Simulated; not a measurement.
AlP (CsCl type), DFT, PBE, all-electron LAPW, scalar-relativistic, on 1 thread of Arm Neoverse V2 (shared host).

Command: `dft run input.yaml --threads 1 --pin off --max-ram 3584MiB --backend cpu --events-out ev --progress --plain --runs-dir out`

```yaml
crystal:
  lattice:
    - [3.0382582946, 0.0, 0.0]
    - [0.0, 3.0382582946, 0.0]
    - [0.0, 0.0, 3.0382582946]
  atoms:
    - { symbol: Al, position: [0.0, 0.0, 0.0] }
    - { symbol: P, position: [0.5, 0.5, 0.5] }
kpoints:
  mp_grid: { grid: [14, 14, 14] }
scf:
  occupations: { method: fermi_dirac, width: 0.08 }
hamiltonian:
  xc: pbe
  pseudopotentials: { kind: all_electron, lapw: { basis_error: 0.0005 } }
output:
  forces: true
  stress: true
  eigenvalues: true
relax:
  f_tol: 0.005
  max_steps: 12
  cell: { p_target: 8.7, stress_tol: 0.03 }
```

Task: How large is the problem that the program sets up?

Result: 120 irreducible k-points, 171 plane waves at Γ, 16 bands.

Task: About how long does it take?

Result: 14 s of wall time for 8 SCF iterations over 1 geometries. Times on shared machines scatter by tens of per cent.
